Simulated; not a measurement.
## Does a hole trap itself on S in KLuS2?

Level of theory: PBE+U (S 6.5 eV), collinear spin, scalar-relativistic; plane waves to 420 eV (PAW set soft_2), k-mesh 2×2×2 shifted by half a step.

The relaxed host crystal (Kohn–Sham gap 3.93 eV):

```
K Lu S
1.0
     2.02321    1.16810    7.31051
    -2.02321    1.16810    7.31051
     0.00000   -2.33620    7.31051
K Lu S
1 1 2
Direct
  0.50000 0.50000 0.50000
  0.00000 0.00000 0.00000
  0.26720 0.26720 0.26720
  0.73280 0.73280 0.73280
```

One electron is taken from a supercell of 28 atoms over a uniform background. One run starts the hole on one S atom with its shell distorted, the others start it spread over all S atoms.

| start | energy over the spread, relaxed state (eV) | moment on the S atom (μB) | largest moment elsewhere (μB) | mean distance to its nearest Lu (Å; 2.750 in the host) |
| --- | --- | --- | --- | --- |
| on one atom, shell distorted | -1.02 | 0.73 | 0.02 | 2.931 |
| spread, atoms relaxed | 0.00 | 0.00 | 0.00 | 2.746 |
| spread, atoms held | 0.00 | 0.00 | 0.00 | 2.750 |

The hole stays on the atom (moment 0.73 μB), and this state lies 1.02 eV below the spread one. The mesh misses the band edge by 0.05 eV, which raises the spread state by as much. So it traps itself at this level of theory. The shell widens by 0.18 Å, as it does where an atom and its neighbours attract each other less.

Relaxed cell with the trapped carrier:

```
trapped
1.0
     2.0232   -5.8405    7.3105
     4.0464    4.6724    7.3105
    -6.0696    1.1681    7.3105
K Lu S
7 7 14
Direct
  0.4991 0.4991 0.4989
  0.0690 0.6452 0.7859
  0.6452 0.7861 0.0688
  0.2167 0.9133 0.3655
  0.7861 0.0690 0.6450
  0.3658 0.2167 0.9131
  0.9133 0.3658 0.2165
  0.0000 0.0000 0.9998
  0.5920 0.1317 0.2851
  0.1317 0.2852 0.5917
  0.7091 0.4303 0.8586
  0.2852 0.5920 0.1315
  0.8588 0.7091 0.4301
  0.4303 0.8588 0.7089
  0.2671 0.2673 0.2670
  0.8378 0.4072 0.5556
  0.4072 0.5559 0.8376
  0.9827 0.6965 0.1235
  0.5559 0.8379 0.4069
  0.1237 0.9828 0.6962
  0.6965 0.1237 0.9825
  0.7321 0.7322 0.7320
  0.3060 0.8837 0.0145
  0.8837 0.0148 0.3057
  0.4436 0.1639 0.5812
  0.0148 0.3060 0.8835
  0.5814 0.4436 0.1637
  0.1639 0.5815 0.4434
```

Caveats: the spread carrier fills a band of a small cell, which overstates trapping; the result hangs on the U chosen (S p shell); only this site and start were tried; the spread state lost its moment, which can raise its energy.

The extra hole settles in a 3p orbital of a single sulfur atom, with almost no spin elsewhere, so this is a one-site polaron and not a hole shared by a sulfur pair. Removing an electron turns S²⁻ towards S⁻, which weakens its attraction to the cations. The neighbouring Lu ions move outward, and in the relaxed cell the nearest K ions do too, while the sulfur itself hardly shifts. The spread hole changes the charge on each atom too little to drive such a response, and relaxing the atoms gains it practically nothing.

Trapping wins when this lattice relaxation outweighs the band energy lost by confining the hole. Sulfur 3p orbitals are diffuse and overlap well, so a preference as large as 1.02 eV is surprising for a sulfide. The U term, which favours a fully emptied p orbital, probably supplies part of it alongside the lattice. The energy difference does not give the barrier to hopping, so the hole's mobility remains open.

Cost: 7 of the runs behind this needed 2.8 s to 3.8 min of wall time each (median 9.4 s), on 8 threads of Intel Xeon 6975P-C (Granite Rapids). Among them: PBE+U cell relaxation (4 atoms), 5.8 s; PBE+U single point (2 runs, 28 atoms), 7.5 to 9.4 s each; PBE phonon run, 47 s; PBE+U relaxation (2 runs, 28 atoms), 22 s to 3.8 min each. Launch command: `dft run input.yaml --threads 8 --pin off --max-ram 14336MiB --backend cpu --events-out ev --progress --plain --runs-dir out`. Each time covers all that its run computed. The machines were shared with other jobs. The program was a development build.
